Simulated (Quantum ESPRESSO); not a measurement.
# CdS (Hawleyite): modes at Γ and the response to a field, part 2 of 4

Which modes does CdS (Hawleyite) have at the zone centre?

Quantum ESPRESSO 7.5; DFT LDA, scalar-relativistic, plane waves, GBRV ultrasoft pseudopotentials.

So far. Step 4 (Relaxing the cell and atoms): Little changed from the start: no atom moved by 0.005 Å and no cell edge by 0.1 %. Step 5 (Self-consistent run for the response): The cell stands at 0.29 GPa, close enough for stiff modes, while soft ones can move.

## 6. Zone-centre response

At q = 0 one unit cell holds all displacements; symmetry groups them into irreducible representations that are solved one by one. The response to a field gives ε∞ and the Born charges, which polar modes need.

ph.in

```
phonons
 &inputph
    prefix='x',
    outdir='./tmp',
    fildyn='g.dyn',
    tr2_ph=1.0d-18,
    epsil=.true.,
 /
0.000000000000 0.000000000000 0.000000000000
```

Launch:

```sh
OMP_NUM_THREADS=1 mpirun -n 4 ph.x -nk 4 -in ph.in > ph.out
```

What it wrote:

```text
[banners, grids, parts of the stress and lines that vanish by symmetry left out]
[banner, memory and clock lines left out]
Program PHONON v.7.5

     ./tmp/x.save/

     IMPORTANT: XC functional enforced from input :
     Exchange-correlation= PZ
                           (   1   1   0   0   0   0   0)
     Any further DFT definition will be discarded
     Please, verify this is what you really want

     G-vector sticks info

     negative rho (up, down):  1.980E-02 0.000E+00
     Reading collected, re-writing distributed wavefunctions in ./tmp/

     Number and degeneracy of irreps per q-point
       N         xq(1)         xq(2)         xq(3)   N irreps
       1   0.000000000   0.000000000   0.000000000       2
        3   3

     Calculation of q =    0.0000000   0.0000000   0.0000000

     phonons

     bravais-lattice index     =            2
     lattice parameter (alat)  =      10.8634  a.u.
     unit-cell volume          =     320.5030 (a.u.)^3
     number of atoms/cell      =            2
     number of atomic types    =            2
     kinetic-energy cut-off    =      50.0000  Ry
     charge density cut-off    =     400.0000  Ry
     convergence threshold     =      1.0E-18
     beta                      =       0.7000
     number of iterations used =            4
     Exchange-correlation= PZ
                           (   1   1   0   0   0   0   0)

     celldm(1)=   10.86336  celldm(2)=    0.00000  celldm(3)=    0.00000
     celldm(4)=    0.00000  celldm(5)=    0.00000  celldm(6)=    0.00000

     crystal axes: (cart. coord. in units of alat)
               a(1) = ( -0.5000  0.0000  0.5000 )
               a(2) = (  0.0000  0.5000  0.5000 )
               a(3) = ( -0.5000  0.5000  0.0000 )

     reciprocal axes: (cart. coord. in units 2 pi/alat)
               b(1) = ( -1.0000 -1.0000  1.0000 )
               b(2) = (  1.0000  1.0000  1.0000 )
               b(3) = ( -1.0000  1.0000 -1.0000 )

     Atoms inside the unit cell:

     Cartesian axes

     site n.  atom      mass           positions (alat units)
        1  Cd    112.4140   tau(    1) = (    0.00000    0.00000    0.00000  )
        2  S      32.0600   tau(    2) = (   -0.25000    0.25000    0.25000  )

     Computing dynamical matrix for
                    q = (   0.0000000   0.0000000   0.0000000 )

     25 Sym.Ops. (with q -> -q+G )

     G cutoff = 1195.7167  (  43407 G-vectors)     FFT grid: ( 50, 50, 50)
     G cutoff =  597.8583  (  15353 G-vectors)  smooth grid: ( 36, 36, 36)
     number of k points=    29
                       cart. coord. in units 2pi/alat
        k(    1) = (   0.0000000   0.0000000   0.0000000), wk =   0.0039062
        k(    2) = (  -0.1250000   0.1250000  -0.1250000), wk =   0.0312500
        k(    3) = (  -0.2500000   0.2500000  -0.2500000), wk =   0.0312500
        [... further k-points left out ...]

     PseudoPot. # 1 for Cd read from file:
     ./pseudo/Cd.upf
     Pseudo is Ultrasoft + core correction, Zval = 12.0
     Using radial grid of  889 points,  6 beta functions with:
                l(1) =   0
                l(2) =   0
                l(3) =   1
                l(4) =   1
                l(5) =   2
                l(6) =   2
     Q(r) pseudized with  6 coefficients,  rinner =    1.000   1.000   1.000
                                                       1.000   1.000

     PseudoPot. # 2 for S  read from file:
     ./pseudo/S.upf
     Pseudo is Ultrasoft + core correction, Zval =  6.0
     Using radial grid of  907 points,  6 beta functions with:
                l(1) =   0
                l(2) =   0
                l(3) =   1
                l(4) =   1
                l(5) =   2
                l(6) =   2
     Q(r) pseudized with  8 coefficients,  rinner =    1.300   1.300   1.300
                                                       1.300   1.300

     Mode symmetry, T_d (-43m)  point group:

     Electric field:
     Dielectric constant
     Born effective charges as d Force / d E

     Atomic displacements:
     There are    2 irreducible representations

     Representation     1      3 modes -  To be done

     Representation     2      3 modes -  To be done

     Alpha used in Ewald sum =   2.8000

     negative rho (up, down):  1.980E-02 0.000E+00

     Electric Fields Calculation

      iter #   1   av.it.:   8.0
      thresh= 1.000E-02 alpha_mix =  0.700 |ddv_scf|^2 =  4.987E-08

      iter #   2   av.it.:  17.3
      thresh= 2.233E-05 alpha_mix =  0.700 |ddv_scf|^2 =  4.472E-09

      iter #   3   av.it.:  16.9
      thresh= 6.688E-06 alpha_mix =  0.700 |ddv_scf|^2 =  5.058E-11

      iter #   4   av.it.:  17.0
      thresh= 7.112E-07 alpha_mix =  0.700 |ddv_scf|^2 =  1.980E-12

      iter #   5   av.it.:  17.1
      thresh= 1.407E-07 alpha_mix =  0.700 |ddv_scf|^2 =  1.417E-13

      iter #   6   av.it.:  17.1
      thresh= 3.764E-08 alpha_mix =  0.700 |ddv_scf|^2 =  8.989E-16

      iter #   7   av.it.:  17.2
      thresh= 2.998E-09 alpha_mix =  0.700 |ddv_scf|^2 =  1.811E-17

      iter #   8   av.it.:  17.5
      thresh= 4.255E-10 alpha_mix =  0.700 |ddv_scf|^2 =  9.040E-20

     End of electric fields calculation

          Dielectric constant in cartesian axis

          (       7.622648631      -0.000000000       0.000000000 )
          (      -0.000000000       7.622648631       0.000000000 )
          (       0.000000000       0.000000000       7.622648631 )

          Effective charges (d Force / dE) in cartesian axis without acoustic sum rule applied (asr)

           atom    1  Cd    Mean Z*:        2.16583
      Ex  (        2.16583        0.00000        0.00000 )
      Ey  (       -0.00000        2.16583        0.00000 )
      Ez  (        0.00000        0.00000        2.16583 )
           atom    2  S     Mean Z*:       -2.19177
      Ex  (       -2.19177       -0.00000        0.00000 )
      Ey  (       -0.00000       -2.19177        0.00000 )
      Ez  (        0.00000       -0.00000       -2.19177 )

          Effective charges Sum: Mean:       -0.02594
             -0.02594       -0.00000        0.00000
             -0.00000       -0.02594        0.00000
              0.00000        0.00000       -0.02594

          Effective charges (d Force / dE) in cartesian axis with asr applied:
           atom    1  Cd    Mean Z*:        2.17880
      E*x (        2.17880        0.00000       -0.00000 )
      E*y (        0.00000        2.17880       -0.00000 )
      E*z (       -0.00000        0.00000        2.17880 )
           atom    2  S     Mean Z*:       -2.17880
      E*x (       -2.17880       -0.00000        0.00000 )
      E*y (       -0.00000       -2.17880        0.00000 )
      E*z (        0.00000       -0.00000       -2.17880 )

     Representation #   1 modes #   1   2   3

     Self-consistent Calculation

      iter #   1   av.it.:   7.1
      thresh= 1.000E-02 alpha_mix =  0.700 |ddv_scf|^2 =  8.818E-08

      iter #   2   av.it.:  17.5
      thresh= 2.969E-05 alpha_mix =  0.700 |ddv_scf|^2 =  1.104E-08

      iter #   3   av.it.:  17.2
      thresh= 1.051E-05 alpha_mix =  0.700 |ddv_scf|^2 =  1.135E-10

      iter #   4   av.it.:  17.4
      thresh= 1.066E-06 alpha_mix =  0.700 |ddv_scf|^2 =  3.449E-12

      iter #   5   av.it.:  17.3
      thresh= 1.857E-07 alpha_mix =  0.700 |ddv_scf|^2 =  9.658E-14

      iter #   6   av.it.:  17.6
      thresh= 3.108E-08 alpha_mix =  0.700 |ddv_scf|^2 =  4.241E-16

[...]
End of self-consistent calculation

     Convergence has been achieved

     Representation #   2 modes #   4   5   6

     Self-consistent Calculation

[...]
iter #   2   av.it.:  17.6
      thresh= 9.547E-05 alpha_mix =  0.700 |ddv_scf|^2 =  1.314E-07

      iter #   3   av.it.:  17.4
      thresh= 3.625E-05 alpha_mix =  0.700 |ddv_scf|^2 =  1.478E-10

      iter #   4   av.it.:  18.1
      thresh= 1.216E-06 alpha_mix =  0.700 |ddv_scf|^2 =  6.291E-12

      iter #   5   av.it.:  18.3
      thresh= 2.508E-07 alpha_mix =  0.700 |ddv_scf|^2 =  1.228E-13

      iter #   6   av.it.:  17.9
      thresh= 3.504E-08 alpha_mix =  0.700 |ddv_scf|^2 =  3.750E-16

      iter #   7   av.it.:  18.1
      thresh= 1.936E-09 alpha_mix =  0.700 |ddv_scf|^2 =  9.529E-18

      iter #   8   av.it.:  17.9
      thresh= 3.087E-10 alpha_mix =  0.700 |ddv_scf|^2 =  1.352E-19

     End of self-consistent calculation

     Convergence has been achieved

     Number of q in the star =    1
     List of q in the star:
          1   0.000000000   0.000000000   0.000000000

          Dielectric constant in cartesian axis

          (       7.622648631      -0.000000000       0.000000000 )
          (      -0.000000000       7.622648631       0.000000000 )
          (       0.000000000       0.000000000       7.622648631 )

          Effective charges (d Force / dE) in cartesian axis without acoustic sum rule applied (asr)

           atom    1  Cd    Mean Z*:        2.16583
      Ex  (        2.16583        0.00000        0.00000 )
      Ey  (       -0.00000        2.16583        0.00000 )
      Ez  (        0.00000        0.00000        2.16583 )
           atom    2  S     Mean Z*:       -2.19177
      Ex  (       -2.19177       -0.00000        0.00000 )
      Ey  (       -0.00000       -2.19177        0.00000 )
      Ez  (        0.00000       -0.00000       -2.19177 )

          Effective charges Sum: Mean:       -0.02594
             -0.02594       -0.00000        0.00000
             -0.00000       -0.02594        0.00000
              0.00000        0.00000       -0.02594

          Effective charges (d Force / dE) in cartesian axis with asr applied:
           atom    1  Cd    Mean Z*:        2.17880
      E*x (        2.17880        0.00000       -0.00000 )
      E*y (        0.00000        2.17880       -0.00000 )
      E*z (       -0.00000        0.00000        2.17880 )
           atom    2  S     Mean Z*:       -2.17880
      E*x (       -2.17880       -0.00000        0.00000 )
      E*y (       -0.00000       -2.17880        0.00000 )
      E*z (        0.00000       -0.00000       -2.17880 )

     Diagonalizing the dynamical matrix

     q = (    0.000000000   0.000000000   0.000000000 )

 **************************************************************************
     freq (    1) =      -0.196692 [THz] =      -6.560929 [cm-1]
     freq (    2) =      -0.196692 [THz] =      -6.560929 [cm-1]
     freq (    3) =      -0.196692 [THz] =      -6.560929 [cm-1]
     freq (    4) =       7.443343 [THz] =     248.283191 [cm-1]
     freq (    5) =       7.443343 [THz] =     248.283191 [cm-1]
     freq (    6) =       7.443343 [THz] =     248.283191 [cm-1]
 **************************************************************************

     Mode symmetry, T_d (-43m)  point group:

     freq (   1-   3) =         -6.6  [cm-1]   --> T_2  G_15 P_4   I+R
     freq (   4-   6) =        248.3  [cm-1]   --> T_2  G_15 P_4   I+R
```

Elapsed: 64 s, on 4 MPI ranks of Intel Xeon Gold 6455B (Sapphire Rapids), shared host.

Numbers from this step:

```yaml
miss_of_the_charge_sum_rule: 0.02594 e
largest_acoustic_frequency_at_the_zone_centre_before_the_sum_rule: -6.56 cm⁻¹
highest_optical_zone_centre_mode_no_lo_to_term: 248.3 cm⁻¹
lowest_optical_zone_centre_mode: 248.3 cm⁻¹
mean_high_frequency_dielectric_constant: 7.623
largest_born_charge_in_size_third_of_the_trace: 2.192 e
```

Born charge (rows field, columns displacement), before the sum rule (e), principal values of the symmetric part by kind of site:

```csv
atom,atoms with these values,low,middle,high,mean
Cd1,1,2.17,2.17,2.17,2.17
S2,1,-2.19,-2.19,-2.19,-2.19
```

In full for Cd1:

```
2.17 0.00 0.00
0.00 2.17 0.00
0.00 0.00 2.17
```

High-frequency dielectric tensor:

```
7.62 0.00 0.00
0.00 7.62 0.00
0.00 0.00 7.62
```

The acoustic modes at Γ come out as far as 6.6 cm⁻¹ from zero, where they should vanish, a small numerical error; the Born charges miss their sum rule by 0.026 e, which is fair.

## 7. Zone-centre analysis

A rigid shift of the crystal must cost nothing, but grids and finite bases break this; the acoustic sum rule is imposed before the matrix is diagonalised again. With Born charges the intensities follow, and the static dielectric tensor.

dynmat.in

```
 &input
    fildyn='g.dyn',
    asr='simple',
    fileig='dynmat.eig',
    lperm=.true.,
 /
```

Launch:

```sh
dynmat.x -in dynmat.in > dynmat.out
```

What it wrote:

```text
[banner, memory and clock lines left out]
Program DYNMAT v.7.5

     Reading Dynamical Matrix from file g.dyn
     ...Force constants read
     ...epsilon and Z* read
     A direction for q was not specified:TO-LO splitting will be absent

     Polarizability (A^3 units)
     multiply by 0.311764 for Clausius-Mossotti correction
        25.029796   -0.000000    0.000000
        -0.000000   25.029796    0.000000
         0.000000    0.000000   25.029796

     IR activities are in (D/A)^2/amu units

# mode   [cm-1]    [THz]      IR
    1      0.00    0.0000    0.0000
    2      0.00    0.0000    0.0000
    3      0.00    0.0000    0.0000
    4    248.38    7.4462    4.3904
    5    248.38    7.4462    4.3904
    6    248.38    7.4462    4.3904

Electronic dielectric permittivity tensor (relative, adimensional)
         7.622649   -0.000000    0.000000
        -0.000000    7.622649    0.000000
         0.000000    0.000000    7.622649

 ... with zone-center polar mode contributions
        10.818613    0.000000    0.000000
         0.000000   10.818613    0.000000
         0.000000    0.000000   10.818613
```

Elapsed: 0.77 s, on 1 thread.

This step gave:

| Item | Value |
| --- | --- |
| highest optical zone-centre mode (no LO-TO term) | 248.4 cm⁻¹ |
| lowest optical zone-centre mode | 248.4 cm⁻¹ |
| mean static dielectric constant | 10.82 |

Unit eigenvectors of the mass-weighted matrix after the sum rule; no LO-TO term. Modes at Γ, with each element's share of the kinetic energy:

```csv
mode,frequency (cm⁻¹),symmetry,Cd %,S %
1,0.0,acoustic,78,22
2,0.0,acoustic,78,22
3,0.0,acoustic,78,22
4,248.4,T2,22,78
5,248.4,T2,22,78
6,248.4,T2,22,78
```

Displacements in mode 5 (248.4 cm⁻¹), the largest set to 1:
```
Cd1  0.00  0.00 -0.29
S2   0.00  0.00  1.00
```

Degenerate modes summed, no LO-TO term. Infrared lines, with heights relative to the strongest:

```csv
position (cm⁻¹),lines merged,label,"IR intensity, relative"
248,3,T2,100
```

Static dielectric tensor (ions relaxed, fixed cell):

```
10.82  0.00  0.00
 0.00 10.82  0.00
 0.00  0.00 10.82
```

The rule moves no optical mode by more than 0.2 cm⁻¹.

## 8. Modes along a direction of q (1 0 0)

A longitudinal polar mode sets up a macroscopic field that stiffens it; the term hangs on the direction from which q goes to zero.

dynmat.in

```
 &input
    fildyn='g.dyn',
    asr='simple',
    fileig='dynmat.eig',
    q(1)=1.0,
    q(2)=0.0,
    q(3)=0.0,
 /
```

Launch:

```sh
dynmat.x -in dynmat.in > dynmat.out
```

What it wrote:

```text
[banner, memory and clock lines left out]
Program DYNMAT v.7.5

     Reading Dynamical Matrix from file g.dyn
     ...Force constants read
     ...epsilon and Z* read

     Polarizability (A^3 units)
     multiply by 0.311764 for Clausius-Mossotti correction
        25.029796   -0.000000    0.000000
        -0.000000   25.029796    0.000000
         0.000000    0.000000   25.029796

     IR activities are in (D/A)^2/amu units

# mode   [cm-1]    [THz]      IR
    1     -0.00   -0.0000    0.0000
    2      0.00    0.0000    0.0000
    3      0.00    0.0000    0.0000
    4    248.38    7.4462    4.3904
    5    248.38    7.4462    4.3904
    6    295.90    8.8709    4.3904
```

Elapsed: 0.72 s, on 1 thread.

Read from the output:

```yaml
highest_mode_moved_by_the_lo_to_term: 295.9 cm⁻¹
```

Zone-centre frequencies as printed; negative means imaginary. Modes:

```csv
mode,frequency (cm⁻¹)
1,0
2,0
3,0
4,248.4
5,248.4
6,295.9
```

The field moves one mode, from 248 to 296 cm⁻¹; the others stay.

## 9. Ground state, volume × 0.94

Bonds stiffen under compression, so frequencies follow the volume; the atoms are not relaxed anew.

scf.in

```
 &control
    calculation='scf',
    prefix='x',
    outdir='./tmp',
    pseudo_dir='./pseudo',
    tprnfor=.true.,
    tstress=.true.,
 /
 &system
    ibrav=2,
    celldm(1)=10.64159268,
    nat=2,
    ntyp=2,
    ecutwfc=50.0,
    ecutrho=400.0,
    occupations='fixed',
    nbnd=11,
 /
 &electrons
    conv_thr=1.0d-12,
    mixing_beta=0.7,
    electron_maxstep=100,
 /
ATOMIC_SPECIES
 Cd    112.4140  Cd.upf
 S      32.0600  S.upf
ATOMIC_POSITIONS crystal
 Cd     0.000000000   0.000000000   0.000000000
 S      0.250000000   0.250000000   0.250000000
K_POINTS automatic
 8 8 8 0 0 0
```

Launch:

```sh
OMP_NUM_THREADS=1 mpirun -n 4 pw.x -nk 4 -in scf.in > scf.out
```

What it wrote:

```text
[banners, grids, parts of the stress and lines that vanish by symmetry left out]
[banner, memory and clock lines left out]
Program PWSCF v.7.5

[...]
kinetic-energy cutoff     =      50.0000  Ry
     charge density cutoff     =     400.0000  Ry
     scf convergence threshold =      1.0E-12
[...]
Exchange-correlation=  SLA  PZ   NOGX NOGC
                           (   1   1   0   0   0   0   0)
[...]
24 Sym. Ops. (no inversion) found
[...]
number of k points=    29
[...]
End of self-consistent calculation
[...]
highest occupied, lowest unoccupied level (ev):     6.8126    7.8515
!    total energy              =    -138.69445453 Ry
[...]
convergence has been achieved in  18 iterations
[...]
atom    1 type  1   force =     0.00000000   -0.00000000    0.00000000
     atom    2 type  2   force =     0.00000000   -0.00000000    0.00000000
     Total force =     0.000000     Total SCF correction =     0.000000
[...]
total   stress  (Ry/bohr**3)                   (kbar)     P=       53.32
[...]
XML data file, charge density, pseudopotentials, collected wavefunctions
```

Wall time 6.4 s (4 MPI ranks); 25 s of CPU time.

This step gave:

```yaml
volume_per_atom: 22.32 Å³
pressure: 5.332 GPa
gap_on_the_k_mesh: 1.039 eV
```

[end of part 2 of 4]

[Host names and launcher messages were left out of these logs when they were recorded.]

[Logs are printed without paths, hosts, clocks, repeated set-up lines and the standing remarks that a program may print on its own settings, such as how far it seeks lower states.]

[Hosts, paths, dates, database ids (printed as entryN), source tags and the programs' standing remarks are cut or masked in the printed files.]
